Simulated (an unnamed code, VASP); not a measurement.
## Two plane-wave programs on Sn2Ge

File INCAR:

```
SYSTEM = Sn2Ge
PREC = Accurate
ENCUT = 600
EDIFF = 1E-6
ISMEAR = 0
SIGMA = 0.1
LREAL = .FALSE.
LASPH = .TRUE.
NELM = 60
ALGO = Fast
ISIF = 3
LWAVE = .FALSE.
LCHARG = .FALSE.
GGA = PE
IBRION = 2
NSW = 100
EDIFFG = -0.05
```

File KPOINTS:

```
regular mesh
0
G
  6 6 6
  0 0 0
```

POSCAR

```
Sn2Ge
1.0
    0.0000000000      3.1429694073      3.1429694073
    3.1429694073      0.0000000000      3.1429694073
    3.1429694073      3.1429694073      0.0000000000
Sn Ge
2 1
Direct
    0.7500000000      0.7500000000      0.7500000000
    0.2500000000      0.2500000000      0.2500000000
    0.0000000000      0.0000000000      0.0000000000
```

Input for the unnamed code:

```yaml
crystal:
  lattice:
    - [0.0, 3.1429694073, 3.1429694073]
    - [3.1429694073, 0.0, 3.1429694073]
    - [3.1429694073, 3.1429694073, 0.0]
  atoms:
    - { symbol: Sn, position: [0.75, 0.75, 0.75] }
    - { symbol: Sn, position: [0.25, 0.25, 0.25] }
    - { symbol: Ge, position: [0.0, 0.0, 0.0] }
basis:
  ecutwfc: 420
kpoints:
  mp_grid: { grid: [6, 6, 6] }
hamiltonian:
  xc: pbe
scf:
  occupations: { method: gaussian, width: 0.1 }
output:
  forces: true
  stress: true
  eigenvalues: true
relax:
  adjacent_minimum: "off"
  f_tol: 0.05
  max_steps: 80
  cell: { stress_tol: 0.5 }
```

The cell comes from a database or a generator and needn't be the stable form of this composition.

Alike in both runs: task relaxation of cell and atoms; functional PBE; k mesh 6 × 6 × 6; occupations gaussian, width 0.1 eV; no spin polarisation.

|  | VASP | unnamed code |
| --- | --- | --- |
| version | VASP 6.6.1 | unnamed code |
| potentials or method | VASP PAW PBE potentials, release 64 (Sn_d, Ge_d) | scalar-relativistic, plane waves, PAW |
| plane-wave cutoff (eV) | 600 | 420 |
| valence electrons in the cell | 42 | 42 |

|  | VASP | unnamed code | unnamed code less VASP |
| --- | --- | --- | --- |
| gap on the k mesh at the Fermi level, each at its own relaxed structure (eV) | none | none | - |
| relaxed volume (Å³/atom) | 28.66 | 28.33 | -0.327 |
| relaxed cell length with the largest relative difference (Å) | 4.954 | 4.935 | -0.0189 |
| energy change over the relaxation (meV/atom) | -524 | -524 | -0.5 |

A gap of «none» marks a metal or a gap that the smearing closes.

Caveats: the volume moved by over 15 % (VASP).

How long it took:

- unnamed code: 5.2 s of wall time on 2 threads of a virtual AMD Turin (Zen 5), started by `dft run input.yaml --threads 2 --pin off --max-ram 6144MiB --backend cpu --events-out ev --progress --plain --runs-dir out`.

Each run was timed once on a host shared with other jobs, which can slow it. The unnamed code's time covers its whole relaxation, of 6 steps. The unnamed code was a development build.
